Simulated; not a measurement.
# InGaP2: levels of theory, part 2 of 2

The task, for InGaP2: compare levels of theory; the runs are relaxing the atoms and single point.

DFT PBEsol, scalar-relativistic, plane waves, PAW, and further levels as typed in the inputs.

## Step 5: Single point: r2SCAN

It takes the final geometry of step 2.

input.yaml reads:

```yaml
crystal:
  lattice:
    - [3.997274634, 0.0, 0.0]
    - [0.0, 3.997274634, 0.0]
    - [0.0, 0.0, 5.653]
  atoms:
    - { symbol: Ga, position: [0.0, 0.0, 0.0] }
    - { symbol: P, position: [0.5, 0.0, 0.2287716601] }
    - { symbol: In, position: [0.5, 0.5, 0.5] }
    - { symbol: P, position: [0.0, 0.5, 0.7712283399] }
scf:
  occupations: { method: fixed }
  n_extra_bands: 8
output:
  eigenvalues: true
  write_density: true
  write_potential: true
  elf: true
  volumetric_format: npy
kpoints:
  mp_grid: { grid: [8, 8, 6] }
hamiltonian:
  xc: r2scan
```

Run with:

```
dft run input.yaml --threads 4 --pin off --max-ram 11264MiB --backend cpu --events-out ev --progress --plain --runs-dir out
```

Output, shortened:

```text
Warning: RAYON_NUM_THREADS=4 ignored (pool sized by the plan → 4); use --threads N
scf.n_extra_bands = 8 over 18 filled bands (N_el = 36.0): the run solves 26 bands
[...]
Pseudopotentials: kind: paw
Pseudopotential: Ga, paw, valence charge 13, recommended cutoff 500 eV (meta_gga), Ga.paw
Pseudopotential: P, paw, valence charge 5, recommended cutoff 500 eV (meta_gga), P.paw
Pseudopotential: In, paw, valence charge 13, recommended cutoff 500 eV (meta_gga), In.paw
Functional definition: r2SCAN
[...]
Crystal: 4 atoms, lattice volume = 90.325 Å³
Basis set: ecut = 500 eV, 2301 PW (Γ), exchange–correlation on 120×120×180 points (64 copies of the dense FFT grid, shifted against one another)
Bands: 26, of which v1, the nominal top of the filled ones, is band 18 counted from 1 (17 counted from 0)
Symmetry: 8 space group operations
Space group: P-4m2 (ITA 115), of the structure as read, at distance tolerance 4.5e-5 Å
k-points: 60 of 384 (time reversal used)
[...]
SCF iter   1: F=—  HF=-10922.085555 eV  |F-HF|=—  |Δ(HF+E_count)|=         —  Δρ=7.74e-3  dr2=3.41e-2  dr2_τ=1.92e-2  ethr=1.77e-3  ⟨swp⟩=5.0  Hψ=6493  notcnv=0  defer=353
[...]
SCF iter   7: F=-10922.102806 eV  HF=-10922.102806 eV  |F-HF|=1.31e-9  |Δ(HF+E_count)|=   3.17e-7  Δρ=3.65e-6  dr2=1.90e-8  dr2_τ=4.54e-10  ethr=2.78e-10  ⟨swp⟩=10.1  Hψ=8078  notcnv=0
[...]
SCF converged after 7 iterations
Free energy (F): -10922.102806 eV
[...]
E sigma→0 (E₀):  -10922.102806 eV
Fermi energy:    6.974558 eV
[...]
--- Band table (eV; the first three rows and the last of 60) ---
  k-point 0: bands = ["-8.1990", "-8.1035", "-8.1035", "-8.0535", "-8.0021", "-7.8672", "-7.6959", "-7.6959", "-7.6091", "-7.5740", "-5.5986", "-2.7779", "0.5326", "4.2342", "4.2342", "6.8277", "6.9746", "6.9746", "8.4209", "8.9362", "9.3433", "11.2716", "11.2716", "11.2883", "16.0646", "16.7861"]
[...]
```

Run time: 9.9 s. Hardware: 4 threads of Intel Xeon Platinum 8259CL at 2.50GHz (Skylake/Cascade Lake), shared host; peak memory 0.66 GiB.

Density in a lattice plane of the grid's cell (edges 4.00 and 5.65 Å, at 0.000 of the third edge), which holds Ga and P.

Ten even steps from ' ' (0.01 e/Å³) to '@' (52.53 e/Å³):
```
==::                          ::
                                
                                
                                
                                
                                
                                
                                
                                
                                
                                
                                
                                
                                
                                
                                
                                
                                
==::                          ::
@@++..                      ..++
```
Columns run along the first of these edges and rows up along the second, over one cell in 16 and 20 even steps from the bottom left corner. Atoms in the plane (fractional): Ga at (0.00, 0.00), P at (0.50, 0.23).

ELF in the same plane.

Values, 12 rows by 8 columns:
```
0.07 0.19 0.22 0.22 0.19 0.22 0.22 0.19
0.22 0.22 0.17 0.05 0.03 0.05 0.17 0.22
0.21 0.16 0.07 0.02 0.01 0.02 0.07 0.16
0.06 0.05 0.03 0.02 0.02 0.02 0.03 0.05
0.02 0.02 0.03 0.07 0.10 0.07 0.03 0.02
0.01 0.02 0.13 0.36 0.47 0.36 0.13 0.02
0.02 0.09 0.41 0.69 0.78 0.69 0.41 0.09
0.06 0.25 0.61 0.67 0.53 0.67 0.61 0.25
0.21 0.48 0.78 0.33 0.02 0.33 0.78 0.48
0.22 0.39 0.87 0.73 0.07 0.73 0.87 0.39
0.07 0.19 0.62 0.87 0.77 0.87 0.62 0.19
0.38 0.09 0.29 0.63 0.63 0.63 0.29 0.09
```
Columns run along the first of these edges and rows up along the second, over one cell in 8 and 12 even steps from the bottom left corner. Atoms in the plane (fractional): Ga at (0.00, 0.00), P at (0.50, 0.23).

Both are smooth fields of the valence electrons: close to the nuclei they are not physical.

Outside the cores ELF peaks at 0.91 on the P–Ga line, 1.0 Å from P; 0.90 on the P–In line, 0.9 Å from P.

## Step 6: Single point: PBE with spin-orbit coupling

It takes the final geometry of step 2.

input.yaml: that of step 5 with these lines changed.

```diff
@@ -15,6 +15,2 @@
   eigenvalues: true
-  write_density: true
-  write_potential: true
-  elf: true
-  volumetric_format: npy
 kpoints:
@@ -22,2 +18,6 @@
 hamiltonian:
-  xc: r2scan
+  xc: pbe
+  pseudopotentials: { kind: paw_fr }
+magnetization:
+  noncollinear: true
+  spin_orbit: true
```

Run with:

```
dft run input.yaml --threads 4 --pin off --max-ram 11264MiB --backend cpu --events-out ev --progress --plain --runs-dir out
```

Output, shortened:

```text
Warning: RAYON_NUM_THREADS=4 ignored (pool sized by the plan → 4); use --threads N
scf.n_extra_bands = 8 over 36 filled bands (N_el = 36.0): the run solves 44 bands
[...]
Pseudopotentials: kind: paw_fr
Pseudopotential: Ga, paw_fr, valence charge 13, recommended cutoff 420 eV (normal), Ga.paw#standard-fr
Pseudopotential: P, paw_fr, valence charge 5, recommended cutoff 420 eV (normal), P.paw#standard-fr
Pseudopotential: In, paw_fr, valence charge 13, recommended cutoff 420 eV (normal), In.paw#standard-fr
Functional definition: PBE
[...]
non-collinear run that drives no moment, with spin-orbit: no starting moment large enough to seed its density (crystal.atoms[].spin), no starting occupations that ask for one, no magnetisation constraint and no magnetic field, so the semilocal B_xc is pinned to zero
Crystal: 4 atoms, lattice volume = 90.325 Å³
Basis set: ecut = 420 eV, 1787 PW (Γ)
[...]
spin=Noncollinear: Resta preconditioning applied to the charge; magnetization (m_x, m_y, m_z) channels mix plain (no charge-response kernel on spin).
[...]
SCF iter   8: F=-10895.440502 eV  HF=-10895.440502 eV  |F-HF|=5.05e-8  |Δ(HF+E_count)|=   2.22e-6  Δρ=6.98e-6  dr2=3.80e-8  dr2_m=0.00e0 (ungated)  ethr=2.78e-10  |M|=0.00e0 ∫|m|=0.00e0 μB  |m|>n=0.0e0 m-floor=0.0e0 τ_xc=0.0e0  ⟨swp⟩=12.2  Hψ=11424  notcnv=0
[...]
SCF converged after 8 iterations
Magnetization: |M| = 0.0000 μB,  M = (+0.0000, +0.0000, +0.0000) μB
Absolute magnetization: 0.0000 μB (∫|m|)
  site 0: m = (+0.0000, +0.0000, +0.0000) μB, |m| = 0.0000 μB  (R = 0.98 Å)
  site 1: m = (+0.0000, +0.0000, +0.0000) μB, |m| = 0.0000 μB  (R = 0.98 Å)
  site 2: m = (+0.0000, +0.0000, +0.0000) μB, |m| = 0.0000 μB  (R = 1.04 Å)
  site 3: m = (+0.0000, +0.0000, +0.0000) μB, |m| = 0.0000 μB  (R = 0.98 Å)
Free energy (F): -10895.440502 eV
[...]
E sigma→0 (E₀):  -10895.440502 eV
Fermi energy:    7.181180 eV
[...]
--- Band table (eV; the first three rows and the last of 60) ---
[...]
```

It took 22 s on 4 threads of Intel Xeon Platinum 8259CL at 2.50GHz (Skylake/Cascade Lake), shared host; peak memory 0.99 GiB.

## Step 7: Single point: HSE06, no spin, mesh 6×6×4

It takes the final geometry of step 2.

input.yaml: that of step 6 with these lines changed.

```diff
@@ -16,8 +16,4 @@
 kpoints:
-  mp_grid: { grid: [8, 8, 6] }
+  mp_grid: { grid: [6, 6, 4] }
 hamiltonian:
-  xc: pbe
-  pseudopotentials: { kind: paw_fr }
-magnetization:
-  noncollinear: true
-  spin_orbit: true
+  xc: hse06
```

Run with:

```
dft run input.yaml --threads 4 --pin off --max-ram 11264MiB --backend cpu --events-out ev --progress --plain --runs-dir out
```

Output, shortened:

```text
Warning: RAYON_NUM_THREADS=4 ignored (pool sized by the plan → 4); use --threads N
scf.n_extra_bands = 8 over 18 filled bands (N_el = 36.0): the run solves 26 bands
[...]
Pseudopotentials: kind: paw
Pseudopotential: Ga, paw, valence charge 13, recommended cutoff 420 eV (normal), Ga.paw
Pseudopotential: P, paw, valence charge 5, recommended cutoff 420 eV (normal), P.paw
Pseudopotential: In, paw, valence charge 13, recommended cutoff 420 eV (normal), In.paw
Functional definition: HSE06
[...]
davidson cushion auto → on  (no smearing: the cushion is to keep the highest requested band from converging to the state above it; pin scf.eigensolver.cushion to override)
Crystal: 4 atoms, lattice volume = 90.325 Å³
Basis set: ecut = 420 eV, 1787 PW (Γ)
Bands: 26, of which v1, the nominal top of the filled ones, is band 18 counted from 1 (17 counted from 0)
Symmetry: 8 space group operations
[...]
Frozen-core exchange: fock
[...]
SCF 2 stopped early in 6 iterations: F = -10899.008860 eV  dr2 = 1.05e-5
hybrid outer 1: dexx = +1.397e-2 eV, tail = 5.20e-5 eV
[...]
Frozen-core exchange: fock
[...]
SCF iter   4: F=-10899.008546 eV  HF=-10899.008546 eV  |F-HF|=2.41e-9  |Δ(HF+E_count)|=   6.11e-8  Δρ=2.23e-6  dr2=4.62e-9  ethr=3.66e-10  ⟨swp⟩=3.3  Hψ=2032  notcnv=0
[...]
hybrid outer 2: dexx = +1.115e-6 eV, tail = 3.44e-8 eV, Δε = 4.68e-3 eV (about 1.45e-4 eV left of the loop's levels)
hybrid SCF converged: 2 outer / 10 inner (+3 warm-up), last move |dexx| = 1.12e-6 eV, tail = 3.44e-8 eV
Stability not checked: this state was not tested for a lower state beside it, because the functional holds exact exchange (a hybrid, or Hartree-Fock), whose exchange loop this test does not read (fock_operator; see scf.lower_state_search)
Free energy (F): -10899.008546 eV
Frozen-core exchange: fock
[...]
E sigma→0 (E₀):  -10899.008546 eV
Fermi energy:    6.729370 eV
[...]
--- Band table (eV; the first three rows and the last of 30) ---
[... band rows left out ...]
[...]
```

It took 51 s on 4 threads of Intel Xeon Platinum 8259CL at 2.50GHz (Skylake/Cascade Lake), shared host; peak memory 3.6 GiB.

## Step 8: Results

The summary covers parts 1 to 2.

```
step                         level  k mesh  volume (Å³/atom)  pressure (GPa)  energy (eV)  gap on the mesh (eV)   time
   2                        PBEsol   8×8×6             22.58             0.2   -10749.826                  0.92   17 s
   3                           LDA   8×8×6             22.58             n/a   -10617.209                  0.80  3.7 s
   4                           PBE   8×8×6             22.58             n/a   -10893.429                  1.01  4.2 s
   5                        r2SCAN   8×8×6             22.58             n/a   -10922.103                  1.45  9.9 s
   6  PBE with spin-orbit coupling   8×8×6             22.58             n/a   -10895.441                  0.98   22 s
   7                         HSE06   6×6×4             22.58             n/a   -10899.009                  1.85   51 s
```

Totals of different systems or levels have different zeros; only balanced differences at one level mean anything.

**Reading.** The rows set the runs side by side; convergence of the settings was not tested in this session.
